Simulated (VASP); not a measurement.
# RbCl (rocksalt): one PBE relaxation of cell and atoms in two programs

Start cell

```
Rb Cl
1.0
     0.00000    3.22006    3.22006
     3.22006    0.00000    3.22006
     3.22006    3.22006    0.00000
Rb Cl
1 1
Direct
  0.00000 0.00000 0.00000
  0.50000 0.50000 0.50000
```

Datasets and cutoffs are each program's own. VASP's cell holds 16 valence electrons and the unnamed code's 16.

Cutoffs: 600 eV in VASP, 420 eV in the unnamed code. k meshes: 6×6×6 and 6×6×6.

```
                                              VASP                unnamed
relaxed cell vector lengths  4.740, 4.740, 4.740 Å  4.735, 4.735, 4.735 Å
        relaxed cell volume               75.32 Å³               75.07 Å³
```

Timing: the PBE relaxation behind this (2 atoms in its input) needed 32 s (wall time) on one MPI rank of Intel Xeon Platinum 8488C. The command was `mpirun -np 1 vasp_std`. The host was shared, so the time is rough.
